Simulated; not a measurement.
# Mg started on a K site and K started on a Zn site in perovskite KZnF3, 40 atoms, charge 0, part 2 of 2

unnamed code, PAW. The steps go on from the part before.

## (3) HSE06 single point

Contents of in.yaml:

```yaml
crystal:
  lattice:
    - [8.104526, 0.000000, 0.000000]
    - [0.000000, 8.104526, 0.000000]
    - [0.000000, 0.000000, 8.104526]
  atoms:
    - { symbol: K, position: [0.004732, 0.002249, 0.989997] }
    - { symbol: K, position: [0.988580, 0.986813, 0.517251] }
    - { symbol: K, position: [0.999784, 0.484223, 0.983071] }
    - { symbol: K, position: [0.978899, 0.507016, 0.511770] }
    - { symbol: K, position: [0.509142, 0.000038, 0.999836] }
    - { symbol: K, position: [0.517583, 0.017169, 0.508767] }
    - { symbol: K, position: [0.507977, 0.470108, 0.993355] }
    - { symbol: K, position: [0.238634, 0.250954, 0.277102] }
    - { symbol: Mg, position: [0.453428, 0.577052, 0.448232] }
    - { symbol: Zn, position: [0.270259, 0.265009, 0.743163] }
    - { symbol: Zn, position: [0.227025, 0.750258, 0.230020] }
    - { symbol: Zn, position: [0.251829, 0.750547, 0.743933] }
    - { symbol: Zn, position: [0.747276, 0.243809, 0.257277] }
    - { symbol: Zn, position: [0.759923, 0.243295, 0.749244] }
    - { symbol: Zn, position: [0.742848, 0.745759, 0.252144] }
    - { symbol: Zn, position: [0.745851, 0.738363, 0.750090] }
    - { symbol: F, position: [0.241201, 0.222513, 0.975556] }
    - { symbol: F, position: [0.354278, 0.368400, 0.531778] }
    - { symbol: F, position: [0.273999, 0.786794, 0.987812] }
    - { symbol: F, position: [0.236782, 0.702956, 0.496711] }
    - { symbol: F, position: [0.775392, 0.248866, 0.992966] }
    - { symbol: F, position: [0.758531, 0.222079, 0.508391] }
    - { symbol: F, position: [0.708487, 0.726997, 0.001554] }
    - { symbol: F, position: [0.775128, 0.759726, 0.502233] }
    - { symbol: F, position: [0.958605, 0.331496, 0.256875] }
    - { symbol: F, position: [0.019215, 0.248251, 0.714330] }
    - { symbol: F, position: [0.982926, 0.691325, 0.222943] }
    - { symbol: F, position: [0.999743, 0.752432, 0.765440] }
    - { symbol: F, position: [0.523838, 0.202920, 0.230714] }
    - { symbol: F, position: [0.515027, 0.227969, 0.774284] }
    - { symbol: F, position: [0.495499, 0.785709, 0.300176] }
    - { symbol: F, position: [0.501653, 0.703879, 0.670909] }
    - { symbol: F, position: [0.178759, 0.969273, 0.272385] }
    - { symbol: F, position: [0.263175, 0.996169, 0.699933] }
    - { symbol: F, position: [0.317366, 0.534210, 0.237155] }
    - { symbol: F, position: [0.247802, 0.512039, 0.798331] }
    - { symbol: F, position: [0.788310, 0.988467, 0.238981] }
    - { symbol: F, position: [0.747746, 0.984212, 0.764331] }
    - { symbol: F, position: [0.656351, 0.511319, 0.318082] }
    - { symbol: F, position: [0.761765, 0.493604, 0.752097] }
  symmetry: { detect: false }
kpoints:
  mp_grid: { grid: [1, 1, 1], shift: [0.25, 0.25, 0.25] }
hamiltonian:
  xc: hse06
scf:
  occupations: { method: fermi_dirac, width: 0.01 }
output:
  forces: true
  eigenvalues: true
  populations: true
  eigenstates: { kpoints: [[0.25, 0.25, 0.25]], e_range: [-6.0, 6.0], localisation: true }
```

Started as:

```sh
> dft run in.yaml --threads 8 --pin off --max-ram 13300MiB --runs-dir r --events-out ev --progress --plain
```

The log of the run:

```text
Pseudopotentials: kind: paw
Functional definition: HSE06
  parameter a = 0.25
  parameter omega = 0.11/bohr
  exchange = pbe_x - a*pbe_x_sr(omega) + a*exact_x_sr(omega)
  correlation = pbe_c
Crystal: 40 atoms, lattice volume = 532.332 Å³
Basis set: ecut = 420 eV, 10395 PW (Γ), exchange–correlation on 120×120×120 points (8 copies of the dense FFT grid, shifted against one another)
Bands: 207, of which v1, the nominal top of the filled ones, is band 167 counted from 1 (166 counted from 0)
Symmetry: 1 space group operations
k-points: 1
Non-local potential: K, projectors of the file, l = 0: 3, l = 1: 2, l = 2: 2
Non-local potential: Mg, projectors of the file, l = 0: 3, l = 1: 2, l = 2: 1
Non-local potential: Zn, projectors of the file, l = 0: 2, l = 1: 2, l = 2: 3, l = 3: 1
Non-local potential: F, projectors of the file, l = 0: 2, l = 1: 2, l = 2: 1
PAW form: soft (Blöchl's): semilocal exchange-correlation on the pseudo side does not see the compensation charge
PAW frozen core: K, regenerated for the run's functional, and the local potential with it (the file was generated under x = pbe(κ = 0.804, μ = 0.2195149727645171), c = pbe(β = 0.06672455060314922))
PAW frozen core: Mg, regenerated for the run's functional, and the local potential with it (the file was generated under x = pbe(κ = 0.804, μ = 0.2195149727645171), c = pbe(β = 0.06672455060314922))
PAW frozen core: Zn, regenerated for the run's functional, and the local potential with it (the file was generated under x = pbe(κ = 0.804, μ = 0.2195149727645171), c = pbe(β = 0.06672455060314922))
PAW frozen core: F, regenerated for the run's functional, and the local potential with it (the file was generated under x = pbe(κ = 0.804, μ = 0.2195149727645171), c = pbe(β = 0.06672455060314922))
PAW one-centre angular grid: K, 110 points (default); XC on 64 Gauss nodes
PAW one-centre angular grid: Mg, 110 points (default); XC on 96 Gauss nodes
PAW one-centre angular grid: Zn, 590 points (default); XC on 64 Gauss nodes
PAW one-centre angular grid: F, 110 points (default); XC on 64 Gauss nodes
Initial density: superposition of atomic densities (neutral atoms: chi_scale 0, normalization atom), corrected by the library's trained network
Initial wavefunctions: pseudopotential atomic-orbital guess
Functional: x = pbe(κ = 0.804, μ = 0.2195149727645171), c = pbe(β = 0.06672455060314922), warm-up for x = pbe(κ = 0.804, μ = 0.2195149727645171) + 0.25 (exact − pbe) at short range (hse, ω = 0.20786987370883472 Å⁻¹), c = pbe(β = 0.06672455060314922); HSE06 as pw.x's `hse` composes it (authors' and Libxc's form: `xc: wpbeh`)
SCF iter   1: F=—  HF=-56895.552812 eV  |F-HF|=—  |Δ(HF+E_count)|=         —  Δρ=1.43e-3  dr2=8.96e-3  ethr=1.77e-3  ⟨swp⟩=16.0  Hψ=1137  notcnv=0
preconditioner: auto → none  [insulator: Δε(μ)=5.013 eV  Ē_g=17.289 eV  σ=0.010 eV  W_gap=1.00  n_scr=146 (ndim 8)  ℏωp=29.1 eV  f_vac=0.087  D(μ)=0.00/eV (n_scr^D=0)]
SCF iter   2: F=—  HF=-56895.554693 eV  |F-HF|=—  |Δ(HF+E_count)|=   1.88e-3  Δρ=9.63e-4  dr2=2.81e-3  ethr=2.68e-6  ⟨swp⟩=9.0  Hψ=794  notcnv=0  defer=1
iter 3 solved again at ethr=5.95e-8 eV; its pass at ethr=8.42e-7 eV (dr2=1.99e-4 eV) is discarded
SCF iter   3: F=-56895.554840 eV  HF=-56895.554334 eV  |F-HF|=5.06e-4  |Δ(HF+E_count)|=   3.59e-4  Δρ=2.93e-4  dr2=1.98e-4  ethr=5.95e-8  ⟨swp⟩=2.0  Hψ=915  notcnv=0
SCF 1 stopped early in 3 iterations: F = -56895.554840 eV  dr2 = 1.98e-4
Initial density: handed on by an earlier stage of this run
Initial wavefunctions: those handed on with the density
Functional: x = pbe(κ = 0.804, μ = 0.2195149727645171) + 0.25 (exact − pbe) at short range (hse, ω = 0.20786987370883472 Å⁻¹), c = pbe(β = 0.06672455060314922); HSE06 as pw.x's `hse` composes it (authors' and Libxc's form: `xc: wpbeh`)
Exchange kernel: α = 0.2500, screened, ω = 0.2079 Å⁻¹, Wigner–Seitz truncation, v(0) = 786.8020 eV·Å³, q-mesh 1×1×1, nearest image of the exchange supercell L = 8.10 Å, pair-density grid 40×40×40, without the augmentation charges, whose exchange is taken in its separable form (sized by the pseudopotential files, 54×54×54 at the most)
Frozen-core exchange: fock
SCF iter   1: F=—  HF=-56900.631440 eV  |F-HF|=—  |Δ(HF+E_count)|=         —  Δρ=1.52e-2  dr2=7.79e-1  ethr=5.94e-7  ⟨swp⟩=11.0  Hψ=1121  notcnv=0
preconditioner: auto → none  [insulator: Δε(μ)=7.560 eV  Ē_g=20.345 eV  σ=0.010 eV  W_gap=1.00  n_scr=146 (ndim 8)  ℏωp=29.1 eV  f_vac=0.086  D(μ)=0.00/eV (n_scr^D=0)]
SCF iter   2: F=—  HF=-56900.379817 eV  |F-HF|=—  |Δ(HF+E_count)|=   2.52e-1  Δρ=5.22e-3  dr2=5.33e-2  ethr=5.94e-7  ⟨swp⟩=5.0  Hψ=944  notcnv=0
SCF iter   3: F=—  HF=-56900.495072 eV  |F-HF|=—  |Δ(HF+E_count)|=   1.15e-1  Δρ=3.58e-3  dr2=3.43e-2  ethr=5.94e-7  ⟨swp⟩=5.0  Hψ=821  notcnv=0
SCF iter   4: F=—  HF=-56900.487726 eV  |F-HF|=—  |Δ(HF+E_count)|=   7.35e-3  Δρ=1.28e-3  dr2=5.05e-3  ethr=5.94e-7  ⟨swp⟩=4.0  Hψ=637  notcnv=0
SCF iter   5: F=—  HF=-56900.487172 eV  |F-HF|=—  |Δ(HF+E_count)|=   5.55e-4  Δρ=1.87e-4  dr2=5.86e-4  ethr=5.94e-7  ⟨swp⟩=3.0  Hψ=405  notcnv=0
SCF iter   6: F=—  HF=-56900.491672 eV  |F-HF|=—  |Δ(HF+E_count)|=   4.50e-3  Δρ=5.17e-4  dr2=7.61e-4  ethr=2.76e-8  ⟨swp⟩=5.0  Hψ=728  notcnv=0
SCF iter   7: F=-56900.491335 eV  HF=-56900.491345 eV  |F-HF|=1.02e-5  |Δ(HF+E_count)|=   3.27e-4  Δρ=5.36e-5  dr2=1.71e-5  ethr=2.76e-8  ⟨swp⟩=4.0  Hψ=612  notcnv=0
SCF 2 stopped early in 7 iterations: F = -56900.491335 eV  dr2 = 1.71e-5
  Residual-converged pass: ⟨swp⟩=3.0  Hψ=536  notcnv=0  max |occ|·‖R‖ = 6.6e-6 eV (tolerance 6.7e-6 eV)  dr2=1.71e-5  dr2_onsite=1.31e-6  max |Δocc| = 0.0e0
[... from here the SCF cycle lines were not kept, up to the last twenty ...]
hybrid outer 1: dexx = +1.448e-1 eV, tail = 4.28e-4 eV
SCF iter   1: F=—  HF=-56900.488004 eV  |F-HF|=—  |Δ(HF+E_count)|=         —  Δρ=4.76e-5  dr2=4.73e-6  ethr=6.41e-7  ⟨swp⟩=8.0  Hψ=499  notcnv=0
preconditioner: auto → none  [insulator: Δε(μ)=7.365 eV  Ē_g=20.195 eV  σ=0.010 eV  W_gap=1.00  n_scr=146 (ndim 8)  ℏωp=29.1 eV  f_vac=0.097  D(μ)=0.00/eV (n_scr^D=0)]
SCF iter   2: F=—  HF=-56900.488019 eV  |F-HF|=—  |Δ(HF+E_count)|=   1.46e-5  Δρ=2.64e-5  dr2=1.77e-6  ethr=1.25e-9  ⟨swp⟩=6.0  Hψ=706  notcnv=0
SCF iter   3: F=—  HF=-56900.488018 eV  |F-HF|=—  |Δ(HF+E_count)|=   2.87e-7  Δρ=1.02e-5  dr2=1.65e-7  ethr=4.64e-10  ⟨swp⟩=3.0  Hψ=480  notcnv=0
SCF iter   4: F=—  HF=-56900.488019 eV  |F-HF|=—  |Δ(HF+E_count)|=   8.85e-7  Δρ=7.88e-6  dr2=1.57e-7  ethr=3.35e-11  ⟨swp⟩=7.0  Hψ=726  notcnv=0
SCF iter   5: F=-56900.488019 eV  HF=-56900.488019 eV  |F-HF|=3.06e-9  |Δ(HF+E_count)|=   4.62e-8  Δρ=1.05e-6  dr2=4.30e-9  ethr=3.35e-11  ⟨swp⟩=4.0  Hψ=505  notcnv=0
SCF 3 converged in 5 iterations: F = -56900.488019 eV  dr2 = 4.30e-9
  Residual-converged pass: ⟨swp⟩=2.0  Hψ=374  notcnv=0  max |occ|·‖R‖ = 1.8e-6 eV (tolerance 2.0e-6 eV)  dr2=4.38e-9  dr2_onsite=7.03e-10  max |Δocc| = 0.0e0
hybrid outer 2: dexx = +5.324e-6 eV, tail = 8.61e-8 eV, Δε = 3.01e-3 eV (about 5.52e-5 eV left of the loop's levels), ΔF = 5.51e-3 eV/Å (tail 5.32e-4)
NSCF: frozen V_eff on 1 k-points
hybrid SCF converged: 2 outer / 12 inner (+3 warm-up), last move |dexx| = 5.32e-6 eV, tail = 8.61e-8 eV
Stability not checked: this state was not tested for a lower state beside it, because the functional holds exact exchange (a hybrid, or Hartree-Fock), whose exchange loop this test does not read (fock_operator; see scf.lower_state_search)
Free energy (F): -56900.488019 eV
Harris-Foulkes:  -56900.488019 eV  (|F-HF|=3.06e-9)
Internal energy: -56900.488019 eV  (E = F + TS)
E sigma→0 (E₀):  -56900.488019 eV
Fermi energy:    5.804266 eV
--- Per-component energies (eV) ---
  E_band       = -2314.882177
  E_kinetic    = 8058.687637
  E_local      = -32908.260680  (includes V_loc(G=0)·N_el)
  E_nonlocal   = 6324.082197
  E_hartree    = 12992.736208
  E_xc         = -3182.289986
  E_vxc        = -3317.472206  (∫ρ·V_xc dr)
  E_exx        = -1181.880844  (= α·E_x^exact, valence–valence)
  E_paw        = -23880.551087  (= ΣΔE_a)
  E_vpaw       = -4093.675985  (= ΣTr[D̂ρ^β])
  E_aug_tail   = 0.046866  (compensation charges beyond the density's cutoff)
  E_ewald      = -23125.654342
  E_core_change = 2.596017  (= ΣΔE_core)
  E_smearing   = -0.000000  (= −TS)
  E_closure    = -0.000004  (closes the sum)
  Σ components = -56900.488019   (vs F -56900.488019, Δ=0.00e0)
--- Forces (eV/Å), atoms counted from 1 ---
  atom   1  K      0.01123679     0.01586026     0.01599943
  atom   2  K      0.03238797     0.02423066    -0.02784015
  atom   3  K      0.02024894    -0.00998439     0.02866232
  atom   4  K      0.03354167    -0.02615117    -0.02043214
  atom   5  K     -0.02299841     0.01298239     0.01901251
  atom   6  K     -0.03736999     0.01336862    -0.03497785
  atom   7  K     -0.01802254    -0.00521760     0.02621001
  atom   8  K     -0.01250244    -0.00345830     0.02204717
  atom   9  Mg    -0.05628935    -0.06863460    -0.06581445
  atom  10  Zn     0.00146842    -0.00403663     0.01918088
  atom  11  Zn    -0.01385937    -0.00481041    -0.02027343
  atom  12  Zn    -0.00697185    -0.01480474     0.00773960
  atom  13  Zn     0.00416387    -0.02914480     0.01946219
  atom  14  Zn    -0.02551448     0.01312064    -0.00818850
  atom  15  Zn     0.01300868     0.00084888     0.00255996
  atom  16  Zn     0.00041571    -0.01275196    -0.00807512
  atom  17  F     -0.00653997    -0.00286397    -0.03393145
  atom  18  F      0.06294682     0.11012417    -0.01029050
  atom  19  F     -0.00220500    -0.02177545     0.01396054
  atom  20  F      0.05983269    -0.01979290    -0.02296403
  atom  21  F     -0.00994030     0.00095655     0.03503098
  atom  22  F     -0.01414493     0.01406416    -0.03849940
  atom  23  F      0.00211142     0.00385475     0.00352478
  atom  24  F     -0.01236498    -0.00433545    -0.00630621
  atom  25  F      0.01674582     0.02458168     0.00098063
  atom  26  F      0.00505561     0.00113834     0.00837027
  atom  27  F      0.01871668     0.03096684    -0.00179655
  atom  28  F      0.00691324    -0.00597382     0.00339434
  atom  29  F      0.00079019    -0.01151059    -0.00374649
  atom  30  F      0.00410979     0.02104859    -0.01650606
  atom  31  F     -0.01558285    -0.06346753     0.02319044
  atom  32  F     -0.01599252    -0.03022103    -0.03694018
  atom  33  F     -0.00036456    -0.01638955     0.02042753
  atom  34  F      0.00395954     0.00162379     0.00099398
  atom  35  F      0.05899523     0.04602236     0.06705871
  atom  36  F      0.00849023    -0.01010678    -0.02773089
  atom  37  F     -0.01027985     0.00549474     0.00055644
  atom  38  F      0.00076291     0.00505731    -0.00326518
  atom  39  F     -0.07124843     0.03460090     0.05759013
  atom  40  F     -0.01361857    -0.01461904    -0.00840897
  max |Σ_I F_I| component: 1.05e-4 eV/Å
--- Band table (eV) ---
  k-point 0: bands = ["-74.4106", "-39.3477", "-39.3220", "-39.3037", "-25.9007", "-25.8832", "-25.8775", "-25.8406", "-25.7927", "-25.7318", "-25.7020", "-25.1239", "-20.9751", "-20.7504", "-20.6161", "-20.5398", "-20.5036", "-20.4690", "-20.4284", "-20.3637", "-20.3439", "-20.3330", "-20.2709", "-20.2477", "-20.2025", "-20.1748", "-20.1379", "-20.1193", "-20.0957", "-20.0313", "-19.9997", "-19.9807", "-19.9745", "-19.9121", "-19.8486", "-19.3951", "-8.2031", "-8.1717", "-8.1570", "-8.1361", "-8.1199", "-8.1101", "-8.0950", "-8.0851", "-8.0677", "-8.0495", "-8.0402", "-8.0290", "-8.0074", "-7.9878", "-7.9605", "-7.9453", "-7.9376", "-7.9278", "-7.9131", "-7.8769", "-7.8603", "-7.4349", "-7.3913", "-7.3612", "-3.5664", "-3.4997", "-3.4400", "-3.3709", "-3.3509", "-3.2973", "-3.2799", "-3.2161", "-3.0938", "-3.0053", "-2.8118", "-2.8086", "-2.7293", "-2.6466", "-2.5985", "-2.5947", "-2.5673", "-2.5441", "-2.5093", "-2.4626", "-2.3882", "-2.3721", "-2.3582", "-2.3386", "-2.3078", "-2.2973", "-2.2713", "-2.2472", "-2.2183", "-2.1930", "-2.1757", "-2.1453", "-2.1046", "-2.0876", "-2.0561", "-1.9902", "-1.8950", "-1.8670", "-1.8309", "-1.7326", "-1.6419", "-1.5956", "-1.3404", "-1.1263", "-0.9738", "-0.8856", "-0.8030", "-0.7079", "-0.6727", "-0.6068", "-0.5458", "-0.4970", "-0.4488", "-0.3666", "-0.3300", "-0.2912", "-0.1983", "-0.1538", "-0.1178", "-0.0863", "-0.0581", "0.0003", "0.0203", "0.0525", "0.0881", "0.1291", "0.1637", "0.1784", "0.2166", "0.2376", "0.2594", "0.2706", "0.3086", "0.3413", "0.3786", "0.4010", "0.4379", "0.4520", "0.4688", "0.4882", "0.5391", "0.5559", "0.5859", "0.6168", "0.6450", "0.6714", "0.6930", "0.7019", "0.7253", "0.7643", "0.7900", "0.8339", "0.8680", "0.9066", "0.9175", "0.9527", "0.9882", "1.0630", "1.1432", "1.2052", "1.2571", "1.5159", "1.6421", "1.7606", "1.8123", "1.9261", "2.1219", "9.4866", "10.8225", "11.0448", "11.2793", "11.9329", "12.1650", "12.5307", "13.0983", "13.2149", "13.5295", "13.5658", "13.7306", "13.8475", "13.9939", "14.0586", "14.1630", "14.3735", "14.4085", "14.5189", "14.5620", "14.5960", "14.7275", "14.7674", "14.8970", "15.0586", "15.1493", "15.1917", "15.2797", "15.4115", "15.5959", "15.6312", "15.7069", "15.7506", "15.9392", "16.0151", "16.0482", "16.1173", "16.1389", "16.2851", "16.3441"]
--- Löwdin populations: 40 sites ---
  site symbol       q [e]
     0      K      8.1664
     1      K      8.1647
     2      K      8.1655
     3      K      8.1711
     4      K      8.1661
     5      K      8.1688
     6      K      8.1722
     7      K      8.1341
     8     Mg      8.3168
     9     Zn     10.3975
    10     Zn     10.4017
    11     Zn     10.3980
    12     Zn     10.4007
    13     Zn     10.3951
    14     Zn     10.3982
    15     Zn     10.3955
    16      F      7.7671
    17      F      7.7679
    18      F      7.7547
    19      F      7.7612
    20      F      7.7573
    21      F      7.7569
    22      F      7.7526
    23      F      7.7588
    24      F      7.7579
    25      F      7.7554
    26      F      7.7541
    27      F      7.7600
    28      F      7.7569
    29      F      7.7580
    30      F      7.7634
    31      F      7.7559
    32      F      7.7602
    33      F      7.7555
    34      F      7.7557
    35      F      7.7584
    36      F      7.7599
    37      F      7.7537
    38      F      7.7621
    39      F      7.7557
  spilling = 0.004156 (of n_electrons = 334.000000)
```

Wall time 93 s (8 threads of AMD EPYC 7R43, shared host); peak memory 2.4 GiB.

Top filled level 2.122 eV, lowest empty level 9.487 eV: 7.36 eV apart at the single k point (¼, ¼, ¼).

Frontier states and how far they spread:

| level (eV) | spin | filling | atoms sharing it | main element | its share | largest atom |
| --- | --- | --- | --- | --- | --- | --- |
| -0.48 | both | 2.00 | 18.5 | F | 0.67 | Zn11 (0.11) |
| -0.36 | both | 2.00 | 17.8 | F | 0.68 | F37 (0.13) |
| -0.31 | both | 2.00 | 20.1 | F | 0.67 | – |
| -0.20 | both | 2.00 | 14.7 | F | 0.68 | F17 (0.15) |
| 0.00 | both | 2.00 | 9.3 | F | 0.65 | Zn13 (0.20) |
| 7.36 | both | 0.00 | 30.6 | F | 0.54 | – |

The largest force by HSE06 is 0.13 eV/Å, on F18: the geometry is not this level's minimum.

## (4) Summary of results

What follows sums up all 2 parts.

| level | time | top filled to lowest empty (eV) |
| --- | --- | --- |
| PBEsol, relaxation | 1.9 min (8 CPU threads) | 4.84 |
| HSE06 | 93 s (8 CPU threads) | 7.36 |

```
     quantity                              value
   relaxation  18 recorded steps, 6.73 eV gained
largest shift                       1.30 Å (F18)
```

**In words.** The relaxation lowers the energy by 6.73 eV; the largest shift is 1.30 Å (F18). At the same k points, PBEsol gives a spacing 2.52 eV smaller than the 7.36 eV of HSE06. In a defect cell this spacing can involve defect levels, so it need not be the gap.
